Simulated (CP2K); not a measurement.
Runs of CP2K 2026.2 on TiMo. It takes space group Pm-3m (No. 221, cubic). Conventional cell: a = 3.165 Å, b = 3.165 Å, c = 3.165 Å, α = 90.00°, β = 90.00°, γ = 90.00°. Ti (site symmetry m-3m) has 8 Mo at 2.74 Å as nearest neighbours. Mo (site symmetry m-3m) is surrounded by 8 Ti at 2.74 Å. The cell was built by a generator and needn't be a form met in nature.

```tsv
level	gap on the mesh (eV)	pressure (GPa)
LDA	none	-9.7
HLE16	none	(b)
OLYP	none	-1.9
RPBE	none	3.9
PBE	none	(a)
PBEsol	none	-5.4
MS2	none	-1.2
```

Alike in all rows: task single point; potentials or basis POTENTIAL_UZH Ti GTH-PBE-q12, Mo GTH-PBE-q14; TZVP-MOLOPT-PBE-GTH basis; no spin polarisation; cell as given; k mesh 8 × 8 × 8; smearing fermi-dirac 0.05 eV.

Task: Estimate the missing entries.

Result: (a) 0.6; (b) -36.7.

Caveats: the basis of atomic orbitals isn't converged, which shifts pressures, moduli and gaps; the potentials were made for another functional, which shifts forces and pressure (some runs); the potentials were made for a functional far from this one (some runs); the cell as given lies far from equilibrium (some runs).

A k mesh can miss the band edges, and the runs leave out spin-orbit coupling on Mo.

A gap of «none» marks a metal or a gap under the smearing width.

Wall-clock times with 2 atoms in the input: RPBE single point, 45 s; LDA single point, 45 s; PBEsol single point, 45 s; PBE single point, 46 s; HLE16 single point, 47 s; OLYP single point, 54 s; MS2 single point, 2.1 min. They ran on one thread of AMD EPYC 9R45 (Zen 5). Each time covers all that its run computed. The hosts were shared, so the times are rough.
